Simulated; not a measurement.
All numbers below come from an electronic-structure code, DFT PBE, scalar-relativistic, plane waves, PAW. Cutoff 420 eV, Γ-centred meshes of about 0.25 Å⁻¹ or finer for metals and 0.3 Å⁻¹ for insulators (2π included), Gaussian smearing. No spin polarisation.

Relaxed structures of GeSb2Te4, with energies over the first row. Coordination counts all near atoms (for each partner element, those within 1.25 times its shortest distance or 1.15 times the sum of covalent radii, where it is the nearest in units of that sum or under 1.3; a plus sign parts groups by distance over the sum of covalent radii; a slash parts the counts of unlike sites).

| # | form | sites | V (Å³/atom) | coordination | ΔE (meV/atom) |
| --- | --- | --- | --- | --- | --- |
| 1 | R-3m | Ge 3a; Sb 6c; Te 6c, 6c | 32.4 | Ge 6, Sb 6, Te 3/6 | 0 |
| 2 | spinel type, Fd-3m | Ge 8a; Sb 16d; Te 32e | 36.6 | Ge 4, Sb 6, Te 4 | 92 |
| 3 | I4/mmm | Ge 2a; Sb 4d; Te 4e, 4c | 32.6 | Ge 6, Sb 6, Te 4/5 | 134 |
| 4 | P4/mmm | Ge 1a; Sb 2e; Te 2f, 1b, 1d | 32.5 | Ge 6, Sb 6, Te 4/6 | 175 |

A further structure, relaxed alike:

Space group R3m:H (No. 160). a = 4.298 Å, b = 4.298 Å, c = 42.366 Å, α = 90.00°, β = 90.00°, γ = 120.00°
```json
{"atom": "Ge", "site": "3a", "symmetry": "3m", "x": "0.3333", "y": "0.6667", "z": "0.0954"}
{"atom": "Sb", "site": "3a", "symmetry": "3m", "x": "0.3333", "y": "0.6667", "z": "0.2407"}
{"atom": "Sb", "site": "3a", "symmetry": "3m", "x": "0.0000", "y": "0.0000", "z": "0.0023"}
{"atom": "Te", "site": "3a", "symmetry": "3m", "x": "0.6667", "y": "0.3333", "z": "0.2003"}
{"atom": "Te", "site": "3a", "symmetry": "3m", "x": "0.0000", "y": "0.0000", "z": "0.1287"}
{"atom": "Te", "site": "3a", "symmetry": "3m", "x": "0.0000", "y": "0.0000", "z": "0.2890"}
{"atom": "Te", "site": "3a", "symmetry": "3m", "x": "0.6667", "y": "0.3333", "z": "0.0435"}
```

Question: Where does it fall in the ranking, and at what energy?

Answer: It falls between rows 1 and 2, 9 meV/atom above row 1, with space group R3m (No. 160) and 32.3 Å³/atom. Counting all near atoms, this cell has Ge 3+3, Sb 6, Te 3/3+3/6 and row 1 has Ge 6, Sb 6, Te 3/6. Ge is surrounded by 3 Te at 2.85 Å and 3 Te at 3.31 Å; Sb on its first site has 3 Te at 3.01 Å and 3 Te at 3.22 Å; Sb on its second site has 6 Te at 3.03–3.17 Å; around Te on its first site lie 3 Sb at 3.01 Å; 3 more sites not described.

No dispersion correction is applied, so the spacing and binding between layers, chains or molecules are poorly described (R-3m, R3m), and this can change margins and order among such cells. These runs have no spin–orbit coupling, which can matter for Sb and Te. With atoms moved at random, row 2 came back. Row 1, row 3, row 4 and the further cell had no clear such test and can be saddle points.

Run times: 5 of the runs behind this (PBE cell relaxation; inputs of 7 to 14 atoms) took 2.7 to 11 min of wall time each (median 4.2 min), on 1 to 4 threads of Intel Xeon at 2.7 GHz. Launch command of the longest: `dft run input.yaml --threads 1 --pin off --max-ram 2560MiB --backend cpu --events-out ev --progress --plain --runs-dir out`. The hosts were shared, and the program was a development build.
